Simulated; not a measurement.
## Is this YSc3O6 structure stable?

It was reached by relaxing an invented guess, and it needn't be the stable form of this composition.

These are results of an electronic-structure code, DFT PBE, scalar-relativistic, plane waves, PAW, not measurements. The final run on the 10-atom cell used 420 eV, a Γ-centred 6×6×2 mesh, 0.02 eV smearing and no spin polarisation.

```yaml
crystal:
  lattice:
    - [3.46594, 0.00000, 0.00000]
    - [-1.73297, 3.00160, 0.00000]
    - [0.00000, 0.00000, 11.41448]
  atoms:
    - { symbol: Y, position: [0.33333, 0.66667, 0.11701] }
    - { symbol: Sc, position: [0.66667, 0.33333, 0.37781] }
    - { symbol: Sc, position: [0.66667, 0.33333, 0.86086] }
    - { symbol: Sc, position: [0.33333, 0.66667, 0.62100] }
    - { symbol: O, position: [0.66667, 0.33333, 0.18706] }
    - { symbol: O, position: [0.66667, 0.33333, 0.67547] }
    - { symbol: O, position: [0.33333, 0.66667, 0.33804] }
    - { symbol: O, position: [0.33333, 0.66667, 0.82052] }
    - { symbol: O, position: [0.00000, 0.00000, 0.99338] }
    - { symbol: O, position: [0.00000, 0.00000, 0.50884] }
```

The zero of energy is the elements' standard structures at the same level (O₂ as a molecule); no fitted shifts are applied.

**Question.** These tests were run: energy against the elements; phonons on a 2×2×1 q mesh; elastic tensor. What do they show?

**Answer.**

```tsv
test	result
energy against the elements	−3.409 eV/atom
phonons on a 2×2×1 q mesh	imaginary modes down to 42i cm⁻¹
elastic tensor	least eigenvalue -15 GPa
```

It fails 2 tests: phonons on a 2×2×1 q mesh and elastic tensor. So it isn't even a local minimum.

The run for the phonons used a 6×6×2 k mesh. The run for the elastic tensor used a 6×6×2 k mesh.

Wall time of the runs, where recorded: PBE single point (10 atoms), 3.5 s; PBE cell relaxation (2 runs, 10 atoms), 16 to 36 s each; PBE elastic-constant run (10 atoms), 5.5 min; PBE phonon run, 6.3 min. They ran on 4 threads of Intel Xeon at 2.7 GHz. Launch command: `dft run input.yaml --threads 4 --pin off --max-ram 8192MiB --backend cpu --events-out ev --progress --plain --runs-dir out`. The times give a sense of scale, and aren't a controlled comparison. The hosts were shared, and the program was a development build.
